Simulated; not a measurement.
# CuO (P6_3/mmc): settings compared

Aim: see how the results for CuO move with the level of theory and the settings. Levels: PBE, PBEsol, LDA. Tasks: relaxation of cell and atoms.

Program: an electronic-structure code. These are calculated values, not measurements. Logs are shortened: lines on timing, memory, paths and dates and some standing lists are left out, and cuts for length are marked.

## (1) Starting point

The structure is hexagonal, space group P6_3/mmc (No. 194). Conventional cell: a = 3.180 Å, b = 3.180 Å, c = 4.431 Å, α = 90.00°, β = 90.00°, γ = 120.00°. Cu (site symmetry -3m) is surrounded by 6 O at 2.14 Å and 2 Cu at 2.22 Å. O (site symmetry -6m2) has 6 Cu at 2.14 Å as nearest neighbours.

Measurements of this composition are mostly on another form, of space group No. 15.

## (2) Relaxation of cell and atoms, PBE

Input file input.yaml:

```yaml
crystal:
  lattice:
    - [3.1795331, 0.0, 0.0]
    - [-1.58976655, 2.75355644, 0.0]
    - [0.0, 0.0, 4.43149073]
  atoms:
    - { symbol: Cu, position: [0.0, 0.0, 0.0] }
    - { symbol: Cu, position: [0.0, 0.0, 0.5] }
    - { symbol: O, position: [0.3333333333, 0.6666666667, 0.25] }
    - { symbol: O, position: [0.6666666667, 0.3333333333, 0.75] }
kpoints:
  mp_grid: { grid: [8, 8, 5] }
scf:
  occupations: { method: fermi_dirac, width: 0.05 }
hamiltonian:
  xc: pbe
  pseudopotentials: { kind: all_electron, lapw: { basis_error: 0.002 } }
output:
  forces: true
  stress: true
relax:
  f_tol: 0.005
  max_steps: 60
  cell: {}
```

Potentials or basis: all-electron LAPW, scalar-relativistic.

Started as:

```sh
$ dft run input.yaml --threads 2 --pin off --max-ram 6144MiB --backend cpu --events-out ev --progress --plain --runs-dir out
```

Log:

```text
Warning: RAYON_NUM_THREADS=2 ignored (pool sized by the plan → 2); use --threads N
The last accepted step is kept in <dir> (removed where the run ends without a failure and the disk answers)
LAPW: plane waves up to 10.357 Å⁻¹, error target 2.0e-3 eV per atom; small_component_spin mean_spin; O in spheres of 1.005 Å, 8 of its electrons in bands, Dirac shells []; Cu in spheres of 1.075 Å, 19 of its electrons in bands, Dirac shells [] (how accurate: hamiltonian.pseudopotentials.lapw.basis_error, Limitations)
Engine: dft, aarch64-unknown-linux-gnu
Pseudopotentials: kind: all_electron
Pseudopotential: Cu, LAPW, valence charge 19, lapw/all_electron/scalar/gaussian/Cu, Koelling and Harmon's equation, gaussian nucleus
Pseudopotential: O, LAPW, valence charge 8, lapw/all_electron/scalar/gaussian/O, Koelling and Harmon's equation, gaussian nucleus
Functional definition: PBE
  parameter kappa = 0.804
  parameter beta = 0.06672455060314922
  exchange = pbe_x(kappa = kappa, mu = beta*pi^2/3)
  correlation = pbe_c(beta = beta)
Crystal: 4 atoms, lattice volume = 38.798 Å³
Basis set: ecut = 408.6668199641905 eV, 723 PW (Γ), exchange–correlation at level 2
Bands: 33, of which v1, the nominal top of the filled ones, is band 27 counted from 1 (26 counted from 0)
Symmetry: 24 space group operations
Space group: P63/mmc (ITA 194), of the structure as read, at distance tolerance 3.4e-5 Å
k-points: 30 of 320
Non-local potential: Cu, projectors of the file, none
Non-local potential: O, projectors of the file, none
Initial density: superposition of atomic densities (chi_scale 0.1, normalization cell, long waves kept (reshape's long-wave potential 0.00 eV rms))
Initial wavefunctions: plane waves of lowest kinetic energy (no species holds an atomic orbital)
Functional: x = pbe(κ = 0.804, μ = 0.2195149727645171), c = pbe(β = 0.06672455060314922)
iter 1 solved again at ethr=1.98e-2 eV; its pass at ethr=1.00e-1 eV (dr2=1.07e1 eV) is discarded
SCF iter   1: F=—  HF=-94166.686282 eV  |F-HF|=—  |Δ(HF+E_count)|=         —  Δρ=1.49e-1  dr2=1.07e1  ethr=1.98e-2  ⟨swp⟩=2.0  Hψ=6321  notcnv=0
preconditioner: auto → LDOS  [metal: Δε(μ)=0.012 eV  Ē_g=11.856 eV  σ=0.050 eV  W_gap=0.06  n_scr=22 (ndim 8)  ℏωp=34.8 eV  f_vac=0.012  D(μ)=8.79/eV (n_scr^D=182)  β→1.0]
SCF iter   2: F=—  HF=-94163.353823 eV  |F-HF|=—  |Δ(HF+E_count)|=    3.33e0  Δρ=9.88e-2  dr2=4.82e0  ethr=1.98e-2  ⟨swp⟩=2.0  Hψ=2971  notcnv=0
SCF iter   3: F=—  HF=-94161.714568 eV  |F-HF|=—  |Δ(HF+E_count)|=    1.64e0  Δρ=4.94e-2  dr2=1.22e0  ethr=8.92e-3  ⟨swp⟩=2.0  Hψ=2971  notcnv=0
iter 4 solved again at ethr=5.01e-5 eV; its pass at ethr=2.26e-3 eV (dr2=2.70e-2 eV) is discarded
SCF iter   4: F=—  HF=-94161.028369 eV  |F-HF|=—  |Δ(HF+E_count)|=   6.86e-1  Δρ=9.78e-3  dr2=2.70e-2  ethr=5.01e-5  ⟨swp⟩=2.0  Hψ=5101  notcnv=0
SCF iter   5: F=—  HF=-94161.055806 eV  |F-HF|=—  |Δ(HF+E_count)|=         —  Δρ=2.35e-3  dr2=1.38e-3  ethr=5.01e-5  ⟨swp⟩=2.2  Hψ=3037  notcnv=0
the basis was enlarged: its passes take 55.9 KiB over the memory plan, 2 of 2 planned eigensolver slots
SCF iter   6: F=—  HF=-94161.052395 eV  |F-HF|=—  |Δ(HF+E_count)|=   3.41e-3  Δρ=1.20e-3  dr2=6.79e-4  ethr=2.56e-6  ⟨swp⟩=3.0  Hψ=3078  notcnv=0
SCF iter   7: F=—  HF=-94161.052160 eV  |F-HF|=—  |Δ(HF+E_count)|=   2.35e-4  Δρ=2.67e-4  dr2=2.54e-5  ethr=1.26e-6  ⟨swp⟩=2.0  Hψ=2878  notcnv=0
SCF iter   8: F=—  HF=-94161.052169 eV  |F-HF|=—  |Δ(HF+E_count)|=   8.48e-6  Δρ=4.13e-5  dr2=4.29e-7  ethr=4.70e-8  ⟨swp⟩=2.0  Hψ=2878  notcnv=0
SCF iter   9: F=—  HF=-94161.052169 eV  |F-HF|=—  |Δ(HF+E_count)|=   7.19e-7  Δρ=1.60e-5  dr2=1.31e-7  ethr=7.95e-10  ⟨swp⟩=3.0  Hψ=2996  notcnv=0
SCF iter  10: F=-94161.052169 eV  HF=-94161.052169 eV  |F-HF|=1.22e-8  |Δ(HF+E_count)|=   4.12e-8  Δρ=3.56e-6  dr2=6.16e-9  ethr=2.43e-10  ⟨swp⟩=2.0  Hψ=2878  notcnv=0
SCF 1 converged in 10 iterations: F = -94161.052169 eV  dr2 = 6.16e-9
relax step   1: F+E_penalty+E_count = -94161.05216920 eV  Δ(F+E_penalty+E_count) = +0.000e0 eV  max|allowed force component| = 4.163e-17 eV/Å  Δτ_max = 0.0000 Å  P = +6.194 GPa  Ω = 38.798 Å³  (10 SCF iters, accepted)
Crystal: 4 atoms, lattice volume = 38.624 Å³
Basis set: ecut = 409.89512604590703 eV, 723 PW (Γ), exchange–correlation at level 2
Initial density: handed on by an earlier stage of this run
Initial wavefunctions: those handed on with the density
iter 1 solved again at ethr=2.23e-5 eV; its pass at ethr=1.00e-1 eV (dr2=1.20e-2 eV) is discarded
SCF iter   1: F=—  HF=-94161.492550 eV  |F-HF|=—  |Δ(HF+E_count)|=         —  Δρ=5.45e-3  dr2=1.18e-2  ethr=2.23e-5  ⟨swp⟩=3.7  Hψ=6054  notcnv=0
preconditioner: auto → LDOS  [metal: Δε(μ)=0.026 eV  Ē_g=12.331 eV  σ=0.050 eV  W_gap=0.13  n_scr=22 (ndim 8)  ℏωp=34.8 eV  f_vac=0.040  D(μ)=4.15/eV (n_scr^D=54)  β→1.0]
SCF iter   2: F=—  HF=-94161.491157 eV  |F-HF|=—  |Δ(HF+E_count)|=   1.39e-3  Δρ=1.91e-3  dr2=1.27e-3  ethr=2.19e-5  ⟨swp⟩=2.0  Hψ=2881  notcnv=0
SCF iter   3: F=—  HF=-94161.489267 eV  |F-HF|=—  |Δ(HF+E_count)|=   1.89e-3  Δρ=2.07e-3  dr2=2.06e-3  ethr=2.35e-6  ⟨swp⟩=3.0  Hψ=3010  notcnv=0
SCF iter   4: F=—  HF=-94161.488648 eV  |F-HF|=—  |Δ(HF+E_count)|=   6.19e-4  Δρ=1.17e-3  dr2=6.63e-4  ethr=2.35e-6  ⟨swp⟩=2.0  Hψ=2878  notcnv=0
iter 5 solved again at ethr=4.48e-8 eV; its pass at ethr=1.23e-6 eV (dr2=2.42e-5 eV) is discarded
SCF iter   5: F=—  HF=-94161.488316 eV  |F-HF|=—  |Δ(HF+E_count)|=   3.32e-4  Δρ=2.37e-4  dr2=2.42e-5  ethr=4.48e-8  ⟨swp⟩=2.0  Hψ=4914  notcnv=0
SCF iter   6: F=—  HF=-94161.488300 eV  |F-HF|=—  |Δ(HF+E_count)|=   1.61e-5  Δρ=3.97e-5  dr2=4.43e-7  ethr=4.48e-8  ⟨swp⟩=2.0  Hψ=2877  notcnv=0
SCF iter   7: F=-94161.488301 eV  HF=-94161.488301 eV  |F-HF|=4.89e-9  |Δ(HF+E_count)|=   2.21e-7  Δρ=4.53e-6  dr2=4.19e-9  ethr=8.21e-10  ⟨swp⟩=3.0  Hψ=2945  notcnv=0
SCF 2 converged in 7 iterations: F = -94161.488301 eV  dr2 = 4.19e-9
relax step   2: F+E_penalty+E_count = -94161.48830065 eV  Δ(F+E_penalty+E_count) = -4.361e-1 eV  max|allowed force component| = 4.510e-17 eV/Å  Δτ_max = 0.0000 Å  P = +4.049 GPa  Ω = 38.624 Å³  (7 SCF iters, accepted)
Crystal: 4 atoms, lattice volume = 38.503 Å³
Basis set: ecut = 410.7482530535244 eV, 723 PW (Γ), exchange–correlation at level 2
iter 1 solved again at ethr=1.12e-5 eV; its pass at ethr=1.00e-1 eV (dr2=6.03e-3 eV) is discarded
SCF iter   1: F=—  HF=-94161.701952 eV  |F-HF|=—  |Δ(HF+E_count)|=         —  Δρ=4.14e-3  dr2=5.91e-3  ethr=1.12e-5  ⟨swp⟩=4.0  Hψ=6247  notcnv=0
preconditioner: auto → LDOS  [metal: Δε(μ)=0.020 eV  Ē_g=12.377 eV  σ=0.050 eV  W_gap=0.10  n_scr=22 (ndim 8)  ℏωp=34.9 eV  f_vac=0.034  D(μ)=4.04/eV (n_scr^D=54)  β→1.0]
[... 39 lines left out ...]
SCF iter   1: F=—  HF=-94161.762470 eV  |F-HF|=—  |Δ(HF+E_count)|=         —  Δρ=4.38e-5  dr2=3.91e-7  ethr=3.55e-9  ⟨swp⟩=4.9  Hψ=6170  notcnv=0
preconditioner: auto → LDOS  [metal: Δε(μ)=0.028 eV  Ē_g=12.295 eV  σ=0.050 eV  W_gap=0.14  n_scr=22 (ndim 8)  ℏωp=34.8 eV  f_vac=0.022  D(μ)=4.03/eV (n_scr^D=42)  β→1.0]
SCF iter   2: F=—  HF=-94161.762467 eV  |F-HF|=—  |Δ(HF+E_count)|=   3.42e-6  Δρ=2.57e-5  dr2=2.78e-7  ethr=7.25e-10  ⟨swp⟩=3.0  Hψ=3358  notcnv=0
iter 3 solved again at ethr=4.67e-11 eV; its pass at ethr=5.14e-10 eV (dr2=2.52e-8 eV) is discarded
SCF iter   3: F=—  HF=-94161.762466 eV  |F-HF|=—  |Δ(HF+E_count)|=   5.31e-7  Δρ=7.98e-6  dr2=2.52e-8  ethr=4.67e-11  ⟨swp⟩=2.0  Hψ=5144  notcnv=0
SCF iter   4: F=-94161.762466 eV  HF=-94161.762466 eV  |F-HF|=5.71e-8  |Δ(HF+E_count)|=   3.02e-8  Δρ=6.32e-6  dr2=1.87e-8  ethr=4.67e-11  ⟨swp⟩=2.0  Hψ=2877  notcnv=0
SCF 6 converged in 4 iterations: F = -94161.762466 eV  dr2 = 1.87e-8
relax step   6: F+E_penalty+E_count = -94161.76246620 eV  Δ(F+E_penalty+E_count) = -4.164e-5 eV  max|allowed force component| = 5.204e-17 eV/Å  Δτ_max = 0.0000 Å  P = -0.002 GPa  Ω = 38.779 Å³  (4 SCF iters, accepted)
Basis set: ecut = 408.7991730801235 eV, 713 PW (Γ), exchange–correlation at level 2
iter 1 solved again at ethr=1.66e-10 eV; its pass at ethr=1.00e-1 eV (dr2=8.95e-8 eV) is discarded
SCF iter   1: F=—  HF=-94161.763942 eV  |F-HF|=—  |Δ(HF+E_count)|=         —  Δρ=6.69e-5  dr2=8.94e-8  ethr=1.66e-10  ⟨swp⟩=5.4  Hψ=6963  notcnv=0
preconditioner: auto → LDOS  [metal: Δε(μ)=0.028 eV  Ē_g=12.296 eV  σ=0.050 eV  W_gap=0.14  n_scr=22 (ndim 8)  ℏωp=34.8 eV  f_vac=0.024  D(μ)=4.03/eV (n_scr^D=42)  β→1.0]
iter 2 solved again at ethr=1.44e-11 eV; its pass at ethr=1.66e-10 eV (dr2=7.80e-9 eV) is discarded
SCF iter   2: F=-94161.763959 eV  HF=-94161.763959 eV  |F-HF|=2.76e-10  |Δ(HF+E_count)|=   1.71e-5  Δρ=4.79e-6  dr2=7.79e-9  ethr=1.44e-11  ⟨swp⟩=2.0  Hψ=5571  notcnv=0
SCF 7 converged in 2 iterations: F = -94161.763959 eV  dr2 = 7.79e-9
relax step   7: F+E_penalty+E_count = -94161.76395916 eV  Δ(F+E_penalty+E_count) = -1.493e-3 eV  max|allowed force component| = 5.204e-17 eV/Å  Δτ_max = 0.0000 Å  P = -0.007 GPa  Ω = 38.779 Å³  stress off target by 7.01e-2 GPa  SCF on the basis re-selected at this cell (its energy is not comparable with the rows above)  (2 SCF iters)
basis re-selected at this cell: Δ(F+E_penalty+E_count) = -1.493e-3 eV, ΔP = -0.005 GPa vs the last step (what re-selecting the basis moved, after the strain that the cell walked since its last selection, with what the two solves' SCF thresholds leave and, on support functions, any second-order correction that the steps lacked; it is no measure of the basis error at this ecutwfc). The dense FFT grid was sized anew with the basis: this SCF ran on 20×20×36 points, the steps before it on 24×24×30, so part of this shift can come from that change (see relax.cell in the input reference). This SCF's stress stands 7.01e-2 GPa from its target on what of the cell is left free (relax.cell.stress_tol is 5.00e-2 GPa) and its largest allowed force component is 5.20e-17 eV/Å (relax.f_tol is 5.00e-3 eV/Å): not within both, so this SCF does not close the relaxation
Crystal: 4 atoms, lattice volume = 38.774 Å³
Basis set: ecut = 408.8324776094235 eV, 713 PW (Γ), exchange–correlation at level 2
iter 1 solved again at ethr=2.11e-9 eV; its pass at ethr=1.00e-1 eV (dr2=1.14e-6 eV) is discarded
SCF iter   1: F=—  HF=-94161.763969 eV  |F-HF|=—  |Δ(HF+E_count)|=         —  Δρ=3.16e-5  dr2=2.97e-7  ethr=2.11e-9  ⟨swp⟩=5.1  Hψ=6169  notcnv=0
preconditioner: auto → LDOS  [metal: Δε(μ)=0.028 eV  Ē_g=12.296 eV  σ=0.050 eV  W_gap=0.14  n_scr=22 (ndim 8)  ℏωp=34.8 eV  f_vac=0.024  D(μ)=4.02/eV (n_scr^D=42)  β→1.0]
iter 2 solved again at ethr=2.87e-11 eV; its pass at ethr=5.50e-10 eV (dr2=1.55e-8 eV) is discarded
SCF iter   2: F=—  HF=-94161.763966 eV  |F-HF|=—  |Δ(HF+E_count)|=   3.28e-6  Δρ=7.49e-6  dr2=1.55e-8  ethr=2.87e-11  ⟨swp⟩=2.0  Hψ=4915  notcnv=0
SCF iter   3: F=-94161.763966 eV  HF=-94161.763966 eV  |F-HF|=5.03e-8  |Δ(HF+E_count)|=   4.07e-8  Δρ=6.94e-6  dr2=2.30e-8  ethr=2.87e-11  ⟨swp⟩=3.0  Hψ=3259  notcnv=0
SCF 8 converged in 3 iterations: F = -94161.763966 eV  dr2 = 2.30e-8
relax step   8: F+E_penalty+E_count = -94161.76396590 eV  Δ(F+E_penalty+E_count) = -6.739e-6 eV  max|allowed force component| = 3.701e-17 eV/Å  Δτ_max = 0.0000 Å  P = -0.001 GPa  Ω = 38.774 Å³  (3 SCF iters, accepted)
iter 1 solved again at ethr=4.35e-11 eV; its pass at ethr=1.00e-1 eV (dr2=2.35e-8 eV) is discarded
SCF iter   1: F=—  HF=-94161.763973 eV  |F-HF|=—  |Δ(HF+E_count)|=         —  Δρ=7.01e-6  dr2=2.36e-8  ethr=4.35e-11  ⟨swp⟩=3.1  Hψ=4833  notcnv=0
iter 2 solved again at ethr=3.91e-12 eV; its pass at ethr=4.35e-11 eV (dr2=2.11e-9 eV) is discarded
SCF iter   2: F=-94161.763970 eV  HF=-94161.763970 eV  |F-HF|=7.14e-8  |Δ(HF+E_count)|=   3.20e-6  Δρ=2.65e-6  dr2=2.11e-9  ethr=7.46e-12 (applied; sched 3.91e-12)  ⟨swp⟩=2.0  Hψ=5335  notcnv=0
SCF 9 converged in 2 iterations: F = -94161.763970 eV  dr2 = 2.11e-9
relax step   9: F+E_penalty+E_count = -94161.76397014 eV  Δ(F+E_penalty+E_count) = -4.238e-6 eV  max|allowed force component| = 3.701e-17 eV/Å  Δτ_max = 0.0000 Å  P = +0.000 GPa  Ω = 38.774 Å³  stress off target by 2.17e-3 GPa  SCF on the basis re-selected at this cell (its energy is not comparable with the rows above)  (2 SCF iters)
basis re-selected at this cell: Δ(F+E_penalty+E_count) = -4.238e-6 eV, ΔP = +0.001 GPa vs the last step (what re-selecting the basis moved, after the strain that the cell walked since its last selection, with what the two solves' SCF thresholds leave and, on support functions, any second-order correction that the steps lacked; it is no measure of the basis error at this ecutwfc). This SCF's stress stands 2.17e-3 GPa from its target on what of the cell is left free (relax.cell.stress_tol is 5.00e-2 GPa) and its largest allowed force component is 3.70e-17 eV/Å (relax.f_tol is 5.00e-3 eV/Å): within both
SCF converged after 2 iterations
Free energy (F): -94161.763970 eV
Harris-Foulkes:  -94161.763970 eV  (|F-HF|=7.14e-8)
Internal energy: -94161.731435 eV  (E = F + TS)
E sigma→0 (E₀):  -94161.747703 eV
Entropy (-TS):   -0.032535 eV (-8.134 meV/atom)
Fermi energy:    12.690944 eV
--- Per-component energies (eV) ---
  E_band       = -2788.524823
  E_kinetic    = 95702.373759
  E_xc         = -4143.876417
  E_electrostatic = -185720.228776  (all electrons and nuclei)
  E_smearing   = -0.032535  (= −TS)
  E_closure    = 0.000000  (closes the sum)
  E_atoms      = -94142.871920  (free atoms, spherical and without spin; not in F)
  Σ components = -94161.763970   (vs F -94161.763970, Δ=0.00e0)
  Basis errors (estimates in eV, not in F): energy 4.8e-4 per atom: plane waves 3.8e-4 (2.1e-4 summed), levels above the bands 1.4e-92, relativity 9.7e-8, radial functions 9.9e-5, core shells 6.0e-9; eigenvalues (radial functions only) 1.2e-6; not estimated: angular momenta, meshes, grids; target (lapw.basis_error) 2.0e-3; muffin-tin radii O 1.005 Å, Cu 1.074 Å
--- Forces (eV/Å), atoms counted from 1 ---
  atom   1  Cu     0.00000000    -0.00000000     0.00000000
  atom   2  Cu     0.00000000     0.00000000     0.00000000
  atom   3  O     -0.00000000    -0.00000000     0.00000000
  atom   4  O      0.00000000     0.00000000    -0.00000000
  max |Σ_I F_I| component: 1.39e-17 eV/Å
--- Stress (GPa, compression-positive) ---
       -0.000603      -0.000000      -0.000000
       -0.000000      -0.000603      -0.000000
       -0.000000      -0.000000       0.002165
  P = ⅓ Tr σ = 0.0003 GPa (0.003 kbar)
--- Relaxed structure (7 steps of the walk, 7 accepted, 2 SCFs on fresh bases) ---
  F+E_penalty+E_count = -94161.76397014 eV   max|allowed force component| = 3.701e-17 eV/Å   (the final SCF, on the basis selected at the relaxed cell)
  cell:  # Å, volume = 38.7742 Å³
    - [2.963453441523804, 7.717740263442554e-33, 1.658108259723986e-34]
    - [-1.481726720761902, 2.5664259632920365, 2.271322418748209e-34]
    - [2.3109969756245935e-34, 4.989652561007644e-34, 5.098193489760095]
  atoms:
    - { symbol: Cu, position: [-1.1053355369730643e-34, 2.726242888026426e-34, -6.631483751418609e-40] }
    - { symbol: Cu, position: [-9.793688597598524e-35, 2.7699574892040678e-34, 0.5] }
    - { symbol: O, position: [0.33333333333333337, 0.6666666666666667, 0.25] }
    - { symbol: O, position: [0.6666666666666667, 0.33333333333333337, 0.7500000000000001] }
```

Wall time 55 s (2 threads of Arm Neoverse V1, shared host); peak memory 0.41 GiB.

Results:

```
Free energy                            : -94161.7640 eV
Relaxed volume                         : 9.69 Å³/atom
Relaxed cell                           : a = 2.963 Å, b = 2.963 Å, c = 5.098 Å, α = 90.00°, β = 90.00°, γ = 120.00°
Space group after relaxing (to 0.05 Å) : P6_3/mmc (No. 194)
Energy gained by relaxing              : 178.0 meV/atom
Ionic steps                            : 9
Pressure after relaxing                : 0.0 GPa
```

Step by step:
```tsv
step	energy change (eV)	largest force (eV/Å)	volume (Å³)
1	0.0000	0.0000	38.80
2	-0.4361	0.0000	38.62
3	-0.6475	0.0000	38.50
4	-0.7095	0.0000	39.00
5	-0.7103	0.0000	38.73
6	-0.7103	0.0000	38.78
7	-0.7118	0.0000	38.78
8	-0.7118	0.0000	38.77
9	-0.7118	0.0000	38.77
```

Final structure:
```cif
data_structure
_symmetry_space_group_name_H-M 'P 1'
_symmetry_Int_Tables_number 1
_cell_length_a 2.9635
_cell_length_b 2.9635
_cell_length_c 5.0982
_cell_angle_alpha 90.000
_cell_angle_beta 90.000
_cell_angle_gamma 120.000
_cell_volume 38.77
loop_
_atom_site_label
_atom_site_type_symbol
_atom_site_fract_x
_atom_site_fract_y
_atom_site_fract_z
_atom_site_occupancy
Cu1 Cu 0.00000 0.00000 0.00000 1
Cu2 Cu 0.00000 0.00000 0.50000 1
O1 O 0.33333 0.66667 0.25000 1
O2 O 0.66667 0.33333 0.75000 1
```

Caveat: the k mesh is thin for a metal, which can move the energy by tens of meV per atom; the run has no spin polarisation.

(Part 1 of 2 ends here.)
